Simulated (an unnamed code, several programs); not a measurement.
An ordered 8-atom cell of Be₃CdO₄ on the zincblende lattice (P-43m), relaxed with r2SCAN in the unnamed code (plane waves, PAW): the symmetry is P-43m (No. 215, cubic); a = 4.155 Å in the conventional setting, 8.97 Å³ an atom. Be has 4 O at 1.73 Å; O has 3 Be at 1.73 Å and 1 Cd at 2.06 Å; Cd has 4 O at 2.06 Å. The cell was then scaled with its shape and fractional coordinates held, which makes it stiffer than a relaxed compression. The calculation is spin-unpolarised, and the structure need not be a phase that has been made.

```csv
V (Å³/atom),E (meV/atom)
8.431,20.68
8.969,0.00
9.238,4.40
9.507,16.81
```

Q: Pass a cubic E = c₀ + c₁u + c₂u² + c₃u³, with u = V − 9.036 Å³, through these points.

A: c₀ = 0.27, c₁ = +8.301, c₂ = 62.417, c₃ = -11.6662 (meV and Å³).

Q: Where is the minimum, and what bulk modulus follows?

A: dE/du = 0 at u = -0.065, so V₀ = 8.97 Å³. B = V₀ d²E/dV² = 8.97 × (2c₂ + 6c₃u) = 8.97 × 129.405 = 1161 meV/Å³, and 1 meV/Å³ is 0.16022 GPa: 186 GPa. A third-order Birch-Murnaghan fit to all five points gives 8.97 Å³ and 184 GPa.

Q: Predict the energy and the pressure at the withheld volume, 8.700 Å³.

A: With u = -0.336: E ≈ 4.97 meV and P = −dE/dV ≈ +6.02 GPa. The run gives 4.93 meV and, from its stress, +5.99 GPa.

Cost: 5 of the runs behind this (r2SCAN single point; inputs of 8 atoms) needed 3.9 to 4.3 s of wall time each (median 4.2 s), on 2 threads of Arm Neoverse V2. Launch command: `dft run input.yaml --threads 2 --pin off --max-ram 3686MiB --backend cpu --events-out ev --progress --plain --runs-dir out`. The hosts were shared, so the times are rough. The unnamed code was a development build.
